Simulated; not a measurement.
Computed with DFT PBE, scalar-relativistic, plane waves, PAW. Settings: cutoff 420 eV, Γ-centred meshes spaced at most about 0.3 Å⁻¹, and about 0.25 Å⁻¹ or finer for metals (2π included), Gaussian smearing. No spin polarisation in the final relaxations.

Temperature and zero-point effects are left out.

Two forms of SbTe₂O were relaxed alike.

A.

```xyz
4
Lattice="4.1764 0.0000 0.0000 0.0000 4.1764 0.0000 0.0000 0.0000 5.9030" Properties=species:S:1:pos:R:3 pbc="T T T"
Sb    0.0000    0.0000    0.0000
Te    0.0000    0.0000    2.9515
Te    2.0882    2.0882    0.0000
O     2.0882    2.0882    2.9515
```

B.

```xyz
8
Lattice="0.0000 4.9771 4.9771 4.9771 0.0000 4.9771 4.9771 4.9771 0.0000" Properties=species:S:1:pos:R:3 pbc="T T T"
Sb    2.4886    2.4886    2.4886
Sb    0.0000    0.0000    0.0000
Te    3.7328    3.7328    6.2214
Te    3.7328    6.2214    3.7328
Te    6.2214    6.2214    6.2214
Te    6.2214    3.7328    3.7328
O     4.9771    4.9771    4.9771
O     7.4657    7.4657    7.4657
```

**Question.** Which form is favoured at zero pressure, and by what margin per atom?

**Answer.** A is lower, by 96 meV/atom. A has space group P4/mmm (No. 123), 25.7 Å³/atom and no gap on its mesh; B has space group Fd-3m (No. 227), 30.8 Å³/atom and no gap. Counting Sb or Te atoms around O (for each partner element, those within 1.25 times its shortest distance or 1.15 times the sum of covalent radii, where it is the nearest in units of that sum or under 1.3; the shortest distance is added where it is long for a bond), A has O 6 from 3.0 Å and B has O 4. The denser one is the lower, and pressure would at first widen the difference. Even the lower one lies +0.43 eV/atom against the reference forms of the elements (uncorrected), so neither is stable at this level. In A, Sb is surrounded by 6 Te at 2.95 Å; around Te on its first site lie 2 Sb at 2.95 Å and 4 O at 2.95 Å; O is surrounded by 6 Te at 2.95 Å (long contacts); 1 more site not described. In B, around Sb lie 12 Te at 4.13 Å, 4 O at 4.31 Å and 4 Sb at 4.31 Å (long contacts); Te is surrounded by 2 O at 2.16 Å, 6 Te at 3.52 Å and 6 Sb at 4.13 Å; around O lie 4 Te at 2.16 Å, 4 O at 4.31 Å and 4 Sb at 4.31 Å. Both come from invented guesses. A third cell relaxed alike, in P6/mmm, lies 0.48 eV/atom below the lower of the two.

Spin–orbit coupling, which can matter for Sb and Te, is left out. In P4/mmm an odd number of electrons in the primitive cell allows no gap without spin; a larger cell or a magnetic state could open one. A magnetic state wasn't ruled out in cells without spin, among them P4/mmm, Fd-3m. Cells relaxed within their symmetry can be saddle points.

Time and hardware: 3 of the runs behind this (PBE cell relaxation; inputs of 4 to 8 atoms) took 39 to 76 s of wall time each, on one thread of AMD EPYC 9R45 (Zen 5). Launch command: `dft run input.yaml --threads 1 --pin off --max-ram 2560MiB --backend cpu --events-out ev --progress --plain --runs-dir out`. The hosts were shared with other jobs. The program was a development build.
